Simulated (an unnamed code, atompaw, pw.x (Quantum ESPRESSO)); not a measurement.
# Mo (Z = 42): does the PAW (atompaw) potential hold in the solid?

```
Element                 : molybdenum (Mo)
Generator               : atompaw 4.2.0.5
Type                    : PAW
Functional              : PBE
Relativity              : scalar-relativistic
Frozen core             : [Ar] 3d10 4s2
Valence charge          : 12
Reference configuration : 4p6 4d5 5s1 5p0
Partial waves           : 5s (bound): rc 3.00 bohr; 5s channel at 0.5 Ry: rc 3.00 bohr; 4p (bound): rc 2.20 bohr; 5p (bound, empty): rc 3.00 bohr; 4d (bound): rc 3.00 bohr; 4d channel at 2.3 Ry: rc 3.00 bohr
Local potential         : bessel scheme, radius 2.25 bohr
Core correction         : smooth core density matched at 2.55 bohr
Augmentation charge     : besselshape compensation charge, radius 2.70 bohr; PAW radius 3.00 bohr; waves and projectors: custom polynom vanderbiltortho
```

Crystal test: fcc Mo in pw.x 7.5, no spin, 14³ k-points, Fermi–Dirac smearing 0.01 Ry, cutoffs 40/400 Ry. The reference is all-electron LAPW (unnamed code) with the same functional, mesh and smearing; V0 and B0 come from Birch–Murnaghan fits to the pressures at five volumes. Errors are pseudo minus all-electron; Δ is the rms difference of the E(V) curves that follow from these fits, minima aligned, over ±6 % about the mean V0. Mesh and smearing are coarse, so the numbers serve the comparison and aren't converged zero-temperature values; the lattice is a test structure that the element need not adopt.

All-electron: a0 = 4.005 Å (V0 = 16.06 Å³/atom), B0 = 235.3 GPa.

Question: How far does the potential miss the all-electron equation of state?

Answer: mean pressure error (GPa): +9.50; a0 (Å): 4.055; a0 error (%): +1.25; B0 error (%): -2.3; Δ (meV/atom): 31.3. The largest radius (3.00 bohr) exceeds half the bond length (2.67 bohr), so the spheres overlap, which is one possible source of error among others. This is a poor potential for the solid.

| V (Å³/atom) | P all-electron (GPa) | P pseudo (GPa) |
| --- | --- | --- |
| 15.226 | 13.93 | 25.28 |
| 15.626 | 6.76 | 17.03 |
| 16.027 | 0.44 | 9.82 |
| 16.428 | -5.13 | 3.46 |
| 16.828 | -10.04 | -2.15 |

Question: At the middle volume, how do free energy and pressure move when the wave cutoff is lowered (ecutrho held at 400 Ry)?

Answer:

```json
{"cutoff (Ry)": "18", "shift of F (meV/atom)": "+129.4", "shift of P (GPa)": "-0.04"}
{"cutoff (Ry)": "24", "shift of F (meV/atom)": "+55.2", "shift of P (GPa)": "-2.16"}
{"cutoff (Ry)": "32", "shift of F (meV/atom)": "+2.8", "shift of P (GPa)": "+0.03"}
```

The run at the middle volume (104 k-points, 7 iterations) took about 17 s on one core of a shared host (Intel(R) Xeon(R) Platinum 8259CL CPU @ 2.50GHz, 96 threads, 755 GiB, load 40).
